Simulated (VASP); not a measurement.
# CNH₂F: constrained RPA: how the levels kept from screening move one pair's Coulomb integrals

CNH₂F, molecule in box, 5 atoms in the cell. PBE, constrained RPA for the effective Coulomb interaction; PAW potentials N_GW, C_GW, F_GW, H_GW (PBE set).

Room added around the molecule (Å): 8; Target states: HOMO and LUMO; Empty bands asked for: 289; Cutoff of the response function (eV): 80.

## Input

INCAR.step1:
```
ALGO = Normal
EDIFF = 1E-7
ENCUT = 490
GGA = PE
ISMEAR = -1
LASPH = T
LCHARG = F
LWAVE = T
NELM = 150
PREC = Accurate
SIGMA = 0.02
```

INCAR.step2, as INCAR.step1 but for:
```
- NELM = 150
+ LOPTICS = T
+ NBANDS = 298
+ NELM = 40
+ NELMIN = 12
```

INCAR.step3:
```
ALGO = CRPA
ENCUT = 490
ENCUTGW = 80
GGA = PE
ISMEAR = -1
LASPH = T
LCHARG = F
LOCALIZED_BASIS = BLOCH
LWAVE = F
NBANDS = 300
NTARGET_STATES = 9 10
PREC = Accurate
PRECFOCK = Fast
SIGMA = 0.02
```

INCAR.step4, as INCAR.step3 but for:
```
+ NCRPA_BANDS = 9 10
```

INCAR.step5 to INCAR.step6 change the same tag again: NCRPA_BANDS = 8 9 10 11, 7 8 9 10 11 12.

KPOINTS:
```
k-points
0
Gamma
  1 1 1
```

POSCAR:
```
H2CNF
1.0
   10.5900000000      0.0000000000      0.0000000000
    0.0000000000      9.8700000000      0.0000000000
    0.0000000000      0.0000000000      9.1900000000
N C F H
1 1 1 2
Direct
    0.4368130300      0.4488348500      0.4601142600
    0.5327903700      0.4913779200      0.5229107800
    0.6221104800      0.4052279700      0.5646409100
    0.3778895200      0.5266970700      0.4353590900
    0.5590698800      0.5947720300      0.5523231900
```

Commands (each step's output is kept before the next begins):
```
cat potpaw_PBE.64/N_GW/POTCAR potpaw_PBE.64/C_GW/POTCAR potpaw_PBE.64/F_GW/POTCAR potpaw_PBE.64/H_GW/POTCAR > POTCAR
cp INCAR.step1 INCAR
mpirun -np 4 vasp_std > vasp.out
cp INCAR.step2 INCAR
mpirun -np 4 vasp_std > vasp.out
cp INCAR.step3 INCAR
mpirun -np 4 vasp_std > vasp.out
rm WFULL*.tmp
cp INCAR.step4 INCAR
mpirun -np 4 vasp_std > vasp.out
rm WFULL*.tmp
cp INCAR.step5 INCAR
mpirun -np 4 vasp_std > vasp.out
rm WFULL*.tmp
cp INCAR.step6 INCAR
mpirun -np 4 vasp_std > vasp.out
```

## Result

- Smallest screened Coulomb mean in the table (eV): 9.07
- Largest (eV): 9.29

The same integrals with different levels kept from screening:

| Transitions left out of the screening | Number of target states | Screened Coulomb mean (eV) | Screened exchange between states (eV) | Bare exchange between states (eV) |
|---|---|---|---|---|
| nothing | 2 | 9.07 | 0.37 | 0.49 |
| HOMO and LUMO (bands 9 to 10) | 2 | 9.07 | 0.41 | 0.49 |
| HOMO-1 to LUMO+1 (bands 8 to 11) | 2 | 9.22 | 0.41 | 0.49 |
| HOMO-2 to LUMO+2 (bands 7 to 12) | 2 | 9.29 | 0.41 | 0.49 |

Target levels:

| Band | Energy (eV) | Occupation |
|---|---|---|
| 9 | -7.01 | 1.00 |
| 10 | -1.22 | 0.00 |

VASP 6.6.1 took 144 s on 4 cores (Intel Xeon Platinum 8259CL @ 2.50GHz (Skylake/Cascade Lake)), a shared host.
